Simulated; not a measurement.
The cell below belongs to a search over invented structures; it isn't taken from experiment.

Input and command of a plane-wave DFT calculation:

```yaml
crystal:
  lattice:
    - [2.490931665, 0.0, 0.0]
    - [-1.2454658325, 2.157210101, 0.0]
    - [0.0, 0.0, 8.2227631121]
  atoms:
    - { symbol: Fe, position: [0.6666666667, 0.3333333333, 0.0], spin: 2.61 }
    - { symbol: Co, position: [0.3333333333, 0.6666666667, 0.7450369628], spin: 1.84 }
    - { symbol: Co, position: [0.3333333333, 0.6666666667, 0.2549630372], spin: 1.84 }
    - { symbol: Co, position: [0.6666666667, 0.3333333333, 0.5], spin: 1.84 }
basis:
  ecutwfc: 420
kpoints:
  mp_grid: { grid: [24, 24, 6] }
hamiltonian:
  xc: pbe
scf:
  occupations: { method: gaussian, width: 0.1 }
output:
  forces: true
  stress: true
  eigenvalues: true
  populations: true
magnetization:
  spin_polarized: true
relax:
  adjacent_minimum: "off"
  f_tol: 0.01
  max_steps: 80
  cell: { stress_tol: 0.05 }
```

```bash
dft run input.yaml --threads 4 --pin off --max-ram 8192MiB --backend cpu --events-out ev --progress --plain --runs-dir out
```

Processor: Intel(R) Xeon(R) 6975P-C (Granite Rapids), 4 threads, on a host shared with other jobs.

**Question.** How long does it run, and how much memory does it take?

**Answer.** About 100 s, peak memory 1.3 GiB. It solves 46 bands at 244 k points (after reduction by symmetry) with about 849 plane waves (on the last cell), in 76 SCF iterations over 4 ionic steps.
